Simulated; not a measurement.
Mg₂Si (antifluorite), relaxed with r2SCAN: it is cubic, Fm-3m (No. 225); a = 6.338 Å in the conventional setting, 21.22 Å³ an atom. Si has 8 Mg at 2.74 Å; Mg has 4 Si at 2.74 Å. It was then strained (epitaxial in the xy plane), atoms relaxed again within the symmetry left. Unstrained, HSE06 gives 0.562 eV (Γ → X, 6×6×6 mesh), and the band edges keep their places in every row. The normal direction was relaxed to zero stress. Only one sign of strain is shown, since it lowers the symmetry, and equivalent edge states can then move with another slope on the other side. Stress is positive in compression. Calculated for a static, non-magnetic cell.

Axes as in this cell:
```
CELL_PARAMETERS angstrom
0.00000 3.16896 3.16896
3.16896 0.00000 3.16896
3.16896 3.16896 0.00000
ATOMIC_POSITIONS crystal
Si 0.00000 0.00000 0.00000
Mg 0.25000 0.25000 0.25000
Mg 0.75000 0.75000 0.75000
```

```
strain (%)        ε  ΔE_g, HSE06 (eV)  Δσ_xx, r2SCAN (GPa)
      +0.5  +0.0050            -0.034                -0.70
      +1.0  +0.0100            -0.063                -1.38
      +1.5  +0.0150            -0.093                -2.03
      +3.0  +0.0300            -0.177                -3.85
```

(1) Fit ΔE_g = a x + b x² to these rows by least squares, with x = ε.

(2) Fit the change of σ_xx in the same way.

(3) Predict the withheld row at +2.0 % (x = +0.0200).

Answers

(1) The normal equations take Σx² = 1.250e-03, Σx³ = 3.150e-05, Σx⁴ = 8.712e-07, ΣxΔE = -7.505e-03 and Σx²ΔE = -1.874e-04, and give a = -6.57 eV, b = +22.6 eV; the largest residual is 0.002 eV.

(2) Δσ_xx = -142.5 x + (473) x² GPa. The slope, 143 GPa, is the biaxial modulus of the film.

(3) ΔE_g ≈ -6.57 × (+0.0200) + (22.6) × (+0.0200)² = -0.122 eV, and Δσ_xx ≈ -2.66 GPa. The runs give -0.122 eV and -2.66 GPa, off by 0.000 eV and 0.00 GPa.

Wall-clock times with 3 atoms in the input: r2SCAN single point (6 runs), 3.3 to 9.2 s each on 2 threads; HSE06 single point (6 runs), 34 s to 2 min each on 2 threads, plus one NVIDIA H100 GPU for 3 of the runs. They ran on 2 threads of AMD EPYC 7R13 (Zen 3) or Arm Neoverse N1 (where recorded), plus one NVIDIA H100 GPU for 3 of the runs. The times give a sense of scale, and aren't a controlled comparison. Some hosts were shared, so the times are rough. The program was a development build.
